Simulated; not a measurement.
# The 2H-MoS2 bilayer (2H stacking) between two gates

How do the bands of the 2H-MoS2 bilayer (2H stacking) follow a displacement field between two gates?

Method: plane-wave DFT, PBE-D3(BJ), built-in PAW (set soft_1); PAW set soft_1, in the first sound run; inputs show where later runs differ.

This is a report of a sequence of runs, with most program output left out.

## Step 1: Starting point

The cell holds 6 atoms: 4 S and 2 Mo. Cell: a = 3.180 Å, b = 3.180 Å, c = 50.025 Å, α = 90.0°, β = 90.0°, γ = 120.0°. Regions: layer 1: 2H-MoS2, 3 atoms (2 S and 1 Mo); layer 2: 2H-MoS2, 3 atoms (2 S and 1 Mo). Vacuum lies along c.

## Step 2: Relaxation

The starting cell is a guess, so the in-plane lattice and the atoms are relaxed first, with the slab cut off from its images along the normal.

Input file input.yaml:

```yaml
crystal:
  lattice:
    - [3.18, 0.0, 0.0]
    - [-1.59, 2.753960784, 0.0]
    - [0.0, 0.0, 50.0251954735]
  atoms:
    - { symbol: S, position: [0.3333333333, 0.6666666667, 0.4047960195] }
    - { symbol: Mo, position: [0.0, 0.0, 0.4374055646] }
    - { symbol: S, position: [0.3333333333, 0.6666666667, 0.4700151097] }
    - { symbol: S, position: [0.0, 0.0, 0.5299848903] }
    - { symbol: Mo, position: [0.3333333333, 0.6666666667, 0.5625944354] }
    - { symbol: S, position: [0.0, 0.0, 0.5952039805] }
  periodic: [true, true, false]
kpoints:
  mp_grid: { grid: [12, 12, 1] }
hamiltonian:
  xc: pbe
  dispersion: d3bj
  pseudopotentials: { kind: paw, paw: { folder: soft_1 } }
scf:
  occupations: { method: fermi_dirac, width: 0.05 }
  convergence: { dr2_threshold: 1.0e-09 }
relax:
  f_tol: 0.004
  max_steps: 90
  cell: {}
output:
  write_potential: true
  write_density: true
  volumetric_format: npy
```

Launch:

```sh
dft run input.yaml --threads 4 --pin off --max-ram 8192MiB --backend cpu --events-out ev --progress --plain --runs-dir out
```

Wall time 32 s (4 threads of Arm Neoverse V2, shared host); peak memory 0.9 GiB.

Step by step:

| step | energy less that of the first step (eV) | largest force component (eV/Å) | volume (Å³) |
| --- | --- | --- | --- |
| 1 | 0.0000 | 1.2531 | 438.10 |
| 2 | -0.1370 | 0.8123 | 436.80 |
| 3 | -0.1907 | 0.2166 | 429.09 |
| 4 | -0.2086 | 0.0301 | 430.22 |
| 5 | -0.2098 | 0.0057 | 430.31 |
| 6 | -0.2098 | 0.0007 | 430.37 |
| 7* | -0.2095 | 0.0007 | 430.37 |

Relaxation steps marked * repeat the geometry before them on a plane-wave basis chosen anew for their cell, so energy and pressure can jump there.

Forces are held to the 12 operations that the run works with; a distortion that breaks them can't arise in this run.

| cell as run | before | after | change |
| --- | --- | --- | --- |
| a (Å) | 3.180 | 3.152 | -0.9 % |
| b (Å) | 3.180 | 3.152 | -0.9 % |

The atoms that moved most (Å, along periodic axes as changes of fractional coordinates times the final cell, across vacuum about the mean position):

| atom | dx | dy | dz | length |
| --- | --- | --- | --- | --- |
| S1 | 0.000 | 0.000 | 0.165 | 0.165 |
| S6 | 0.000 | 0.000 | -0.165 | 0.165 |
| Mo2 | 0.000 | 0.000 | 0.101 | 0.101 |
| Mo5 | 0.000 | 0.000 | -0.101 | 0.101 |
| S4 | 0.000 | 0.000 | -0.036 | 0.036 |
| S3 | 0.000 | 0.000 | 0.036 | 0.036 |

Final coordinates:

```xyz
6
Lattice="3.1518 0.0000 0.0000 -1.5759 2.7296 0.0000 0.0000 0.0000 50.0252" Properties=species:S:1:pos:R:3
S     0.0000    1.8197   20.4150
Mo    0.0000    0.0000   21.9826
S     0.0000    1.8197   23.5487
S     0.0000    0.0000   26.4765
Mo    0.0000    1.8197   28.0426
S     0.0000    0.0000   29.6102
```

The lattice constant a goes from 3.180 to 3.152 Å.

## Step 3: Gated layer, displacement field 0

The slab is cut off from its images along the normal. Two sheets of opposite charge stand for the gates, so the stack stays neutral in a displacement field; barriers ahead of the sheets keep electrons from leaking to them. The uncharged case sets the zero.

The cell differs from the one that the last finished run ended in (c 50.025 → 48.695 Å).

Input file input.yaml:

```yaml
crystal:
  lattice:
    - [3.151827056, 0.0, 0.0]
    - [-1.575913528, 2.7295622988, 0.0]
    - [0.0, 0.0, 48.6951053551]
  atoms:
    - { symbol: S, position: [0.3333333333, 0.6666666667, 0.4055849116] }
    - { symbol: Mo, position: [0.0, 0.0, 0.4377766239] }
    - { symbol: S, position: [0.3333333333, 0.6666666667, 0.469937005] }
    - { symbol: S, position: [0.0, 0.0, 0.530062995] }
    - { symbol: Mo, position: [0.3333333333, 0.6666666667, 0.5622233761] }
    - { symbol: S, position: [0.0, 0.0, 0.5944150884] }
  periodic: [true, true, false]
  symmetry: { detect: true }
kpoints:
  mp_grid: { grid: [30, 30, 1] }
  band_path:
    path: [[0, 0, 0], [0.5, 0, 0], [0.33333333, 0.33333333, 0], [0, 0, 0]]
    npoints: 16
hamiltonian:
  xc: pbe
  dispersion: d3bj
  pseudopotentials: { kind: paw, paw: { folder: soft_1 } }
scf:
  occupations: { method: fermi_dirac, width: 0.02585 }
  convergence: { dr2_threshold: 1.0e-10 }
output:
  forces: true
  eigenvalues: true
  dos: { projected: true, e_range: [-3, 3], de: 0.01 }
  write_potential: true
  write_density: true
  volumetric_format: npy
  elf: true
external_charges:
  - { charge: 0, barrier: 10, axis: 3, height: 32.445, sigma: 0.25 }
  - { charge: 0, barrier: 10, axis: 3, height: 16.25, sigma: 0.25 }
```

Elapsed: 54 s, on 4 threads; peak memory 1.5 GiB; 3.6 min of CPU time.

This step gave:

* gap on the k-mesh: 1.212 eV
* gap along the path: 1.212 eV
* smallest direct gap along the path: 1.743 eV
* gap, the smaller of path and mesh: 1.212 eV
* potential beyond the upper barrier and gate, less the barrier, from the Fermi level: 4.819 eV

Running mean over a fixed 2.6 Å (it still follows the layers) of the planar mean; beyond a gate it holds the 10 eV model barrier. The electron's electrostatic potential energy less the Fermi level by z:

| z (Å) | electron's electrostatic potential energy less the Fermi level (eV) |
| --- | --- |
| 4 | 14.8 |
| 5 | 14.8 |
| 6 | 14.8 |
| 7 | 14.8 |
| 8 | 14.8 |
| 9 | 14.8 |
| 10 | 14.8 |
| 11 | 14.8 |
| 12 | 14.8 |
| 13 | 14.8 |
| 14 | 14.8 |
| 15 | 14.4 |
| 16 | 10.8 |
| 17 | 6.85 |
| 18 | 3.38 |
| 19 | -1.90 |
| 20 | -8.43 |
| 21 | -12.1 |
| 22 | -12.1 |
| 23 | -5.48 |
| 24 | -1.18 |
| 25 | -2.08 |
| 26 | -7.94 |
| 27 | -12.1 |
| 28 | -12.2 |
| 29 | -5.88 |
| 30 | -0.286 |
| 31 | 4.41 |
| 32 | 8.07 |
| 33 | 12.0 |
| 34 | 14.7 |
| 35 | 14.8 |
| 36 | 14.8 |
| 37 | 14.8 |
| 38 | 14.8 |
| 39 | 14.8 |
| 40 | 14.8 |
| 41 | 14.8 |
| 42 | 14.8 |
| 43 | 14.8 |
| 44 | 14.8 |

The density of states has structure finer than the step of the table below, so its rows give means over 0.1 eV, whole bins alone (the curve runs from -3 to 1.57 eV). Peaks (eV: height): -2.91: 8.96, -1.89: 11.6, -1.35: 5.56, 0.97: 5.66, 1.26: 13.7, 1.50: 11.4.

Table of density of states by energy, zero at the Fermi level of the run, which the smearing sets inside the gap; means over each step:

| energy (eV) | density of states (states/eV a cell) |
| --- | --- |
| -2.9 | 8.43 |
| -2.8 | 6.63 |
| -2.7 | 5.11 |
| -2.6 | 5.02 |
| -2.5 | 4.42 |
| -2.4 | 4.71 |
| -2.3 | 4.70 |
| -2.2 | 3.90 |
| -2.1 | 2.81 |
| -2.0 | 4.09 |
| -1.9 | 8.97 |
| -1.8 | 6.05 |
| -1.7 | 5.29 |
| -1.6 | 4.68 |
| -1.5 | 4.23 |
| -1.4 | 4.08 |
| -1.3 | 2.29 |
| -1.2 | 1.48 |
| -1.1 | 0.802 |
| -1.0 | 0.328 |
| -0.9 | 0.309 |
| -0.8 | 0.306 |
| -0.7 | 0.321 |
| -0.6 | 0.191 |
| -0.5 | 0 |
| -0.4 | 0 |
| -0.3 | 0 |
| -0.2 | 0 |
| -0.1 | 0 |
| 0.0 | 0 |
| 0.1 | 0 |
| 0.2 | 0 |
| 0.3 | 0 |
| 0.4 | 0 |
| 0.5 | 0 |
| 0.6 | 0.287 |
| 0.7 | 1.96 |
| 0.8 | 2.88 |
| 0.9 | 4.04 |
| 1.0 | 4.50 |
| 1.1 | 5.37 |
| 1.2 | 9.10 |
| 1.3 | 11.1 |
| 1.4 | 6.24 |
| 1.5 | 9.66 |

Projected DOS per atom over height of the atomic layer and energy from the Fermi level. Layers: S Mo S S Mo S from below.

Values in states/eV, 22 rows by 6 columns, each cell a mean:
```
0.96 2.50 0.67 0.67 2.50 0.96
0.84 3.33 0.65 0.65 3.33 0.84
0.42 1.71 0.39 0.39 1.71 0.42
0.26 1.16 0.34 0.34 1.16 0.26
0.09 0.35 0.13 0.13 0.35 0.09
0.00 0.00 0.00 0.00 0.00 0.00
0.00 0.00 0.00 0.00 0.00 0.00
0.00 0.00 0.00 0.00 0.00 0.00
0.00 0.00 0.00 0.00 0.00 0.00
0.00 0.00 0.00 0.00 0.00 0.00
0.00 0.05 0.04 0.04 0.05 0.00
0.01 0.08 0.07 0.07 0.08 0.01
0.02 0.15 0.07 0.07 0.15 0.02
0.09 0.60 0.14 0.14 0.60 0.09
0.33 1.32 0.29 0.29 1.32 0.33
0.43 1.57 0.43 0.43 1.57 0.43
0.82 2.17 0.70 0.70 2.17 0.82
0.62 0.54 0.49 0.49 0.54 0.62
0.93 0.31 0.94 0.94 0.31 0.93
0.92 0.42 0.92 0.92 0.42 0.92
1.03 0.61 0.97 0.97 0.61 1.03
1.46 1.04 1.41 1.41 1.04 1.46
```
Columns: height of the atomic layer (Å) from 19.8 to 28.9 (not evenly spaced); rows upwards: energy from the Fermi level (eV) from -2.98 to 1.57.

Electronic bands along the path, in eV, zero at the Fermi level of the run, which the smearing sets inside the gap:

| point | band 23 | band 24 | band 25 | band 26 | band 27 | band 28 | band 29 | band 30 |
| --- | --- | --- | --- | --- | --- | --- | --- | --- |
| Γ | -2.52 | -2.36 | -1.34 | -0.58 | 1.74 | 1.74 | 1.76 | 1.76 |
| halfway | -2.62 | -2.25 | -1.88 | -1.80 | 0.94 | 1.26 | 1.34 | 1.39 |
| M | -2.06 | -1.94 | -1.78 | -1.71 | 1.26 | 1.29 | 1.70 | 1.86 |
| halfway | -3.15 | -2.88 | -1.44 | -1.34 | 1.12 | 1.19 | 1.96 | 2.08 |
| K | -3.23 | -3.23 | -1.14 | -1.04 | 0.70 | 0.70 | 1.63 | 2.22 |
| halfway | -2.18 | -2.09 | -1.89 | -1.88 | 0.63 | 1.05 | 1.39 | 1.54 |
| Γ | -2.52 | -2.36 | -1.34 | -0.58 | 1.74 | 1.74 | 1.76 | 1.76 |

Electrostatic potential energy in the ca plane at fractional y = 0.667, with atoms of S and Mo within 0.2 Å of it. With pseudopotentials it is smooth inside the atoms' cores, unlike the true potential.

Values in eV, 5 rows by 16 columns, each cell a mean:
```
 10  10  10   9   1   0  -1  -4 -15 -18  -4  -2  -3 -12  -7  -7
 10  10  10   9   1   0  -2 -10 -12 -13 -10  -3  -2  -8 -12 -16
 10  10  10   9   1   0 -11 -42 -14 -10 -41 -16  -1  -4 -35 -44
 10  10  10   9   1   0 -14 -45 -16 -12 -44 -20  -1  -4 -39 -48
 10  10  10   9   1   0  -4 -21 -11 -11 -20  -6  -2  -6 -20 -27
```
Columns run along c (16.0 Å, from fractional 0.26 to 0.59 of the cell; values clipped at the 3rd and 97th percentile), rows up along a (3.2 Å). Atoms in or near the plane, at fractional coordinates: S at (0.41, 0.33), S at (0.47, 0.33), Mo at (0.56, 0.33).

Valence density in the ca plane at fractional y = 0.667, with atoms of S and Mo within 0.2 Å of it. It is the smooth field of the valence electrons, not physical close to the nuclei.

Ten steps, logarithmic in the rise over the least value, from '0' (0.0 e/Å³) to '9' (6.8 e/Å³), each cell a mean:
```
00000000000000000012333455433221112344443333
00000000000000000012233455433221112344443333
00000000000000000123444444444432111234444544
00000000000000001245565433456554211223357876
00000000000000001356455433465565311122479997
00000000000000001356455433465465311122479998
00000000000000001345665433456654211123457886
00000000000000000134444444444442111234445554
```
Columns run along c (16.0 Å, from fractional 0.26 to 0.59 of the cell), rows up along a (3.2 Å). Atoms in or near the plane, at fractional coordinates: S at (0.41, 0.33), S at (0.47, 0.33), Mo at (0.56, 0.33).

ELF in the ca plane at fractional y = 0.667, with atoms of S and Mo within 0.2 Å of it. It is the smooth field of the valence electrons, not physical close to the nuclei.

Values, 5 rows by 16 columns, each cell a mean:
```
0.00 0.00 0.00 0.00 0.00 0.01 0.09 0.26 0.23 0.25 0.26 0.10 0.41 0.76 0.46 0.34
0.00 0.00 0.00 0.00 0.00 0.09 0.45 0.63 0.31 0.28 0.62 0.39 0.27 0.67 0.36 0.30
0.00 0.00 0.00 0.00 0.03 0.41 0.88 0.53 0.52 0.45 0.52 0.81 0.09 0.25 0.47 0.58
0.00 0.00 0.00 0.00 0.04 0.48 0.91 0.32 0.53 0.47 0.31 0.85 0.10 0.18 0.53 0.60
0.00 0.00 0.00 0.00 0.01 0.20 0.69 0.76 0.41 0.34 0.75 0.60 0.18 0.53 0.35 0.38
```
Columns run along c (16.0 Å, from fractional 0.26 to 0.59 of the cell), rows up along a (3.2 Å). Atoms in or near the plane, at fractional coordinates: S at (0.41, 0.33), S at (0.47, 0.33), Mo at (0.56, 0.33).

The gap, the smaller of path and mesh, is 1.212 eV.

## Step 4: Gated layer, displacement field 0.905 V/nm

input.yaml: that of step 3 with these lines changed.

```diff
@@ -29,3 +29,2 @@
   eigenvalues: true
-  dos: { projected: true, e_range: [-3, 3], de: 0.01 }
   write_potential: true
@@ -33,5 +32,6 @@
   volumetric_format: npy
-  elf: true
 external_charges:
   - { charge: 0, barrier: 10, axis: 3, height: 32.445, sigma: 0.25 }
+  - { charge: -0.004302, axis: 3, height: 33.945, sigma: 0.5 }
   - { charge: 0, barrier: 10, axis: 3, height: 16.25, sigma: 0.25 }
+  - { charge: 0.004302, axis: 3, height: 14.75, sigma: 0.5 }
```

It took 56 s on 4 threads; peak memory 1.3 GiB.

This step gave:

```
gap on the k-mesh                                                                   : 1.207 eV
gap along the path                                                                  : 1.207 eV
smallest direct gap along the path                                                  : 1.690 eV
gap, the smaller of path and mesh                                                   : 1.207 eV
potential beyond the upper barrier and gate, less the barrier, from the Fermi level : 5.224 eV
```

The electronic bands at the labelled points (eV, zero at the Fermi level of the run, which the smearing sets inside the gap):

| point | band 23 | band 24 | band 25 | band 26 | band 27 | band 28 | band 29 | band 30 |
| --- | --- | --- | --- | --- | --- | --- | --- | --- |
| Γ | -2.49 | -2.36 | -1.34 | -0.58 | 1.71 | 1.71 | 1.79 | 1.79 |
| halfway | -2.62 | -2.25 | -1.89 | -1.78 | 0.94 | 1.25 | 1.34 | 1.40 |
| M | -2.07 | -1.92 | -1.79 | -1.69 | 1.23 | 1.32 | 1.69 | 1.87 |
| halfway | -3.16 | -2.87 | -1.46 | -1.32 | 1.10 | 1.21 | 1.95 | 2.08 |
| K | -3.26 | -3.20 | -1.15 | -1.03 | 0.66 | 0.74 | 1.63 | 2.22 |
| halfway | -2.19 | -2.08 | -1.92 | -1.84 | 0.63 | 1.06 | 1.39 | 1.53 |
| Γ | -2.49 | -2.36 | -1.34 | -0.58 | 1.71 | 1.71 | 1.79 | 1.79 |

The gap, the smaller of path and mesh, is 1.207 eV.

## Step 5: Gated layer, displacement field 1.81 V/nm

input.yaml: that of step 4 with these lines changed.

```diff
@@ -34,4 +34,4 @@
   - { charge: 0, barrier: 10, axis: 3, height: 32.445, sigma: 0.25 }
-  - { charge: -0.004302, axis: 3, height: 33.945, sigma: 0.5 }
+  - { charge: -0.008603, axis: 3, height: 33.945, sigma: 0.5 }
   - { charge: 0, barrier: 10, axis: 3, height: 16.25, sigma: 0.25 }
-  - { charge: 0.004302, axis: 3, height: 14.75, sigma: 0.5 }
+  - { charge: 0.008603, axis: 3, height: 14.75, sigma: 0.5 }
```

Run time: 58 s. Hardware: 4 threads; peak memory 1.3 GiB.

The electronic bands at the labelled points (eV, zero at the Fermi level of the run, which the smearing sets inside the gap):

| point | band 23 | band 24 | band 25 | band 26 | band 27 | band 28 | band 29 | band 30 |
| --- | --- | --- | --- | --- | --- | --- | --- | --- |
| Γ | -2.45 | -2.36 | -1.34 | -0.57 | 1.68 | 1.68 | 1.82 | 1.82 |
| halfway | -2.63 | -2.24 | -1.91 | -1.75 | 0.93 | 1.23 | 1.35 | 1.43 |
| M | -2.09 | -1.89 | -1.82 | -1.65 | 1.20 | 1.36 | 1.67 | 1.89 |
| halfway | -3.16 | -2.85 | -1.48 | -1.29 | 1.07 | 1.24 | 1.93 | 2.10 |
| K | -3.28 | -3.16 | -1.18 | -0.99 | 0.63 | 0.78 | 1.63 | 2.24 |
| halfway | -2.22 | -2.04 | -1.96 | -1.80 | 0.62 | 1.06 | 1.37 | 1.52 |
| Γ | -2.45 | -2.36 | -1.34 | -0.57 | 1.68 | 1.68 | 1.82 | 1.82 |

The gap, the smaller of path and mesh, is 1.193 eV.

## Step 6: Gated layer, displacement field 2.71 V/nm

input.yaml: that of step 5 with these lines changed.

```diff
@@ -34,4 +34,4 @@
   - { charge: 0, barrier: 10, axis: 3, height: 32.445, sigma: 0.25 }
-  - { charge: -0.008603, axis: 3, height: 33.945, sigma: 0.5 }
+  - { charge: -0.012905, axis: 3, height: 33.945, sigma: 0.5 }
   - { charge: 0, barrier: 10, axis: 3, height: 16.25, sigma: 0.25 }
-  - { charge: 0.008603, axis: 3, height: 14.75, sigma: 0.5 }
+  - { charge: 0.012905, axis: 3, height: 14.75, sigma: 0.5 }
```

Elapsed: 59 s, on 4 threads; peak memory 1.3 GiB; 3.9 min of CPU time.

The gap, the smaller of path and mesh, is 1.154 eV.

## Step 7: Gated layer, displacement field 3.62 V/nm

input.yaml: that of step 6 with these lines changed.

```diff
@@ -29,2 +29,3 @@
   eigenvalues: true
+  dos: { projected: true, e_range: [-3, 3], de: 0.01 }
   write_potential: true
@@ -32,6 +33,7 @@
   volumetric_format: npy
+  elf: true
 external_charges:
   - { charge: 0, barrier: 10, axis: 3, height: 32.445, sigma: 0.25 }
-  - { charge: -0.012905, axis: 3, height: 33.945, sigma: 0.5 }
+  - { charge: -0.017206, axis: 3, height: 33.945, sigma: 0.5 }
   - { charge: 0, barrier: 10, axis: 3, height: 16.25, sigma: 0.25 }
-  - { charge: 0.012905, axis: 3, height: 14.75, sigma: 0.5 }
+  - { charge: 0.017206, axis: 3, height: 14.75, sigma: 0.5 }
```

Run time: 64 s. Hardware: 4 threads; peak memory 1.3 GiB; 4.3 min of CPU time.

Running mean over a fixed 2.6 Å (it still follows the layers) of the planar mean; beyond a gate it holds the 10 eV model barrier. The electron's electrostatic potential energy less the Fermi level by z:

| z (Å) | electron's electrostatic potential energy less the Fermi level (eV) |
| --- | --- |
| 4 | 13.2 |
| 6 | 13.2 |
| 8 | 13.2 |
| 10 | 13.2 |
| 12 | 13.2 |
| 14 | 13.3 |
| 16 | 9.66 |
| 18 | 2.91 |
| 20 | -8.60 |
| 22 | -12.2 |
| 24 | -1.20 |
| 26 | -7.80 |
| 28 | -12.0 |
| 30 | 0.0634 |
| 32 | 9.00 |
| 34 | 16.3 |
| 36 | 16.5 |
| 38 | 16.5 |
| 40 | 16.5 |
| 42 | 16.5 |
| 44 | 16.5 |

The gap, the smaller of path and mesh, is 1.104 eV.

## Step 8: Gated layer, displacement field -1.81 V/nm

input.yaml: that of step 7 with these lines changed.

```diff
@@ -36,4 +36,4 @@
   - { charge: 0, barrier: 10, axis: 3, height: 32.445, sigma: 0.25 }
-  - { charge: -0.017206, axis: 3, height: 33.945, sigma: 0.5 }
+  - { charge: 0.008603, axis: 3, height: 33.945, sigma: 0.5 }
   - { charge: 0, barrier: 10, axis: 3, height: 16.25, sigma: 0.25 }
-  - { charge: 0.017206, axis: 3, height: 14.75, sigma: 0.5 }
+  - { charge: -0.008603, axis: 3, height: 14.75, sigma: 0.5 }
```

The job ended after 68 s (4 threads; peak memory 1.3 GiB; 4.5 min of CPU time).

The gap, the smaller of path and mesh, is 1.193 eV.

## Step 9: The series together

This step: plane-wave DFT, PBE-D3(BJ), built-in PAW (set soft_1); response to a displacement field between two gates; PAW set soft_1.

The potential behind each gate is read from every run and counted from the uncharged case.

Numbers from this step:

```yaml
electrostatic_distance_between_the_gates: 8.921 Å
geometric_distance_between_the_gates: 19.20 Å
```

(Continued in part 2 of 2.)

[Logs are printed without paths, hosts, clocks, repeated set-up lines and the standing remarks that a program may print on its own settings, such as how far it seeks lower states.]

[Hosts, paths, dates, database ids (printed as entryN), source tags and the programs' standing remarks are cut or masked in the printed files.]

[Maps of the electrostatic potential energy from the program leave out the sawtooth potential of an applied field or a dipole correction, so their vacuum need not be flat; planar profiles and work functions include it.]

[The density of states shown here was stored with 400 of the rows of the run's finer table, so its peaks can read low, often by over a quarter, or be missed, and its means over a window can be off by a tenth or more.]
